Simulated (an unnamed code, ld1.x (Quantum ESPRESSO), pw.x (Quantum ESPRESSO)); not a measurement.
# aluminium (Al): does the PAW potential hold in the solid?

Al, PAW, made with ld1.x (Quantum ESPRESSO) 7.5 (PBEsol, scalar-relativistic). Core [He], reference 2s2 2p6 3s2 3p1. Waves: 2s (bound): rcut 0.95, rcutus 1.10 bohr; 3s (bound): rcut 0.95, rcutus 1.10 bohr; 2p (bound): rcut 0.90, rcutus 1.15 bohr; 3p (bound): rcut 0.90, rcutus 1.15 bohr; 3d channel at 0.45 Ry: rcut 0.65, rcutus 0.90 bohr; 3d channel at 2.35 Ry: rcut 0.65, rcutus 0.90 bohr. Local part: all-electron potential smoothed inside 0.70 bohr (lloc = -1). Core correction: Bessel-smoothed model core, default radius (core density twice the valence density). Augmentation charge: PSQ, radius 0.65 bohr.

Crystal test: fcc Al in pw.x 7.5, no spin, 14³ k-points, Fermi–Dirac smearing 0.01 Ry, cutoffs 145/900 Ry. The lattice is a test structure that the element need not adopt, and mesh and smearing are coarse.

pw.x input:

```
&control
  calculation='scf', prefix='x', pseudo_dir='./', outdir='./tmp', tstress=.true., disk_io='none'
/
&system
  ibrav=0, nat=1, ntyp=1, ecutwfc=145, ecutrho=900, nbnd=13,
  occupations='smearing', smearing='fd', degauss=0.01
/
&electrons
  conv_thr=1e-09, mixing_beta=0.4, electron_maxstep=70
/
ATOMIC_SPECIES
Al 1.0 Al.UPF
CELL_PARAMETERS angstrom
  0.00000000 2.00858807 2.00858807
  2.00858807 0.00000000 2.00858807
  2.00858807 2.00858807 0.00000000
ATOMIC_POSITIONS crystal
Al 0.0000 0.0000 0.0000
K_POINTS automatic
14 14 14 0 0 0
```

```bash
pw.x < Al.scf.in > Al.scf.out
```

Q: How does the run end?

A: Failed (cdiaghg: S matrix not positive definite). The atomic test gives a lowest overlap eigenvalue of -0.05 in the s channel. The ghost test of this file was not conclusive. Its overlap operator is not positive definite. The log shows:

```
Message from routine setup:
     using ibrav=0 with symmetry is DISCOURAGED, use correct ibrav instead
     lattice parameter (alat)  =       5.3679  a.u.
     unit-cell volume          =     109.3703 (a.u.)^3
     number of electrons       =        11.00
     number of Kohn-Sham states=           13
     kinetic-energy cutoff     =     145.0000  Ry
     charge density cutoff     =     900.0000  Ry
     scf convergence threshold =      1.0E-09
     Exchange-correlation= SLA  PW   PSX  PSC
     number of k points=   104  Fermi-Dirac smearing, width (Ry)=  0.0100
     iteration #  1     ecut=   145.00 Ry     beta= 0.40
     total energy              =    -179.88522471 Ry
     estimated scf accuracy    <       0.01360564 Ry
     iteration #  2     ecut=   145.00 Ry     beta= 0.40
     total energy              =    -179.88384299 Ry
     estimated scf accuracy    <       0.00268046 Ry
     iteration #  3     ecut=   145.00 Ry     beta= 0.40
     total energy              =    -179.88469554 Ry
     estimated scf accuracy    <       0.00016558 Ry
     iteration #  4     ecut=   145.00 Ry     beta= 0.40
     total energy              =    -179.88472189 Ry
     estimated scf accuracy    <       0.00004706 Ry
     iteration #  5     ecut=   145.00 Ry     beta= 0.40
     total energy              =    -179.88472491 Ry
     estimated scf accuracy    <       0.00000420 Ry
     iteration #  6     ecut=   145.00 Ry     beta= 0.40
     total energy              =    -179.88472596 Ry
     estimated scf accuracy    <       0.00000097 Ry
     iteration #  7     ecut=   145.00 Ry     beta= 0.40
     Error in routine cdiaghg (37):
     S matrix not positive definite
```
